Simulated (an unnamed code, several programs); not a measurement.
MgGeSb2, ordered on the zincblende lattice (R3m) with 4 atoms a cell, relaxed with PBE in the unnamed code (plane waves, PAW): it is trigonal, R3m (No. 160); conventional cell a = 4.518 Å, c = 22.337 Å, 32.91 Å³ an atom. Mg has 4 Sb at 2.74–2.92 Å; Ge has 4 Sb at 2.63–2.82 Å; Sb has 1 Ge at 2.63 Å and 3 Mg at 2.74 Å; Sb has 3 Ge at 2.82 Å and 1 Mg at 2.92 Å. The cell was then scaled with its shape and fractional coordinates held, which makes it stiffer than a relaxed compression. Note: simulated data, non-magnetic, for a generated structure that need not be the stable one.

```csv
V (Å³/atom),E (meV/atom)
30.938,15.33
31.925,3.66
32.912,0.00
34.887,12.24
```

Problem. Pass a cubic E = c₀ + c₁u + c₂u² + c₃u³, with u = V − 32.666 Å³, through these points.

Solution. c₀ = 0.22, c₁ = -1.804, c₂ = 3.679, c₃ = -0.1942 (meV and Å³).

Problem. Where is the minimum, and what bulk modulus follows?

Solution. dE/du = 0 at u = +0.250, so V₀ = 32.92 Å³. B = V₀ d²E/dV² = 32.92 × (2c₂ + 6c₃u) = 32.92 × 7.068 = 233 meV/Å³, and 1 meV/Å³ is 0.16022 GPa: 37 GPa. A third-order Birch-Murnaghan fit to all five points gives 32.92 Å³ and 37 GPa.

Problem. Predict the energy and the pressure at the withheld volume, 33.900 Å³.

Solution. With u = +1.234: E ≈ 3.23 meV and P = −dE/dV ≈ -1.02 GPa. The run gives 3.18 meV and, from its stress, -1.02 GPa.

Timing: 5 of the runs behind this (PBE single point; inputs of 4 atoms) took 6.4 to 7.2 s of wall time each (median 6.7 s), on 2 threads of Arm Neoverse V1. Launch command: `dft run input.yaml --threads 2 --pin off --max-ram 2764MiB --backend cpu --events-out ev --progress --plain --runs-dir out`. The hosts were shared with other jobs. The unnamed code was a development build.
